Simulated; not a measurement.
Level of theory: DFT PBE, scalar-relativistic, plane waves, PAW. Settings: cutoff 420 eV, Γ-centred meshes spaced at most about 0.3 Å⁻¹, and about 0.25 Å⁻¹ or finer for metals (2π included), Gaussian smearing. No spin polarisation.

Temperature and zero-point effects are left out.

Two forms of Si4BN3 were relaxed alike.

1. Space group Pmn2_1 (No. 31), orthorhombic, a = 5.873 Å, b = 7.216 Å, c = 5.057 Å. Si on a site of symmetry m has 3 N at 1.77–1.84 Å and 1 B at 2.07 Å; around Si on a second site of symmetry m lie 3 N at 1.76–1.83 Å and 1 B at 1.97 Å; Si on a site of symmetry 1 has 1 N at 1.78 Å, 1 N at 1.90 Å, 1 B at 2.00 Å and 1 Si at 2.39 Å; B has 4 Si at 1.97–2.07 Å; N on a site of symmetry m is surrounded by 4 Si at 1.83–1.90 Å; 1 more site not described.

2. Space group P3m1 (No. 156), trigonal, a = 2.741 Å, c = 16.559 Å. Si on its first site has 3 N at 1.71 Å and 1 Si at 2.43 Å; Si on its second site is surrounded by 1 Si at 2.43 Å and 9 Si at 2.74 Å; Si on its third site has 3 N at 1.71 Å and 1 Si at 2.43 Å; B has 3 N at 1.58 Å; N on its first site is surrounded by 3 B at 1.58 Å; 3 more sites not described.

Question: Which would you expect to be lower, and how large is the difference?

Answer: They are level within the accuracy (2 meV/atom apart, with cell 2 the lower in these runs). Cell 1 has space group Pmn2_1 (No. 31), 13.4 Å³/atom and a gap of 0.85 eV on its mesh; cell 2 has space group P3m1 (No. 156), 13.5 Å³/atom and no gap. The shortest distance is 1.76 Å (Si–N) in cell 1 and 1.58 Å (B–N) in cell 2. Cell 1 and cell 2 both hold Si–Si pairs. Both come from invented guesses.

The k mesh leaves some 4 meV/atom of noise in the energy of each metallic cell. No dispersion correction is applied, so the spacing and binding between layers, chains or molecules are poorly described (Pmn2_1, P3m1), and this can change margins and order among such cells. Kohn–Sham gaps at this level usually fall short of measured ones. Cells relaxed within their symmetry can be saddle points.
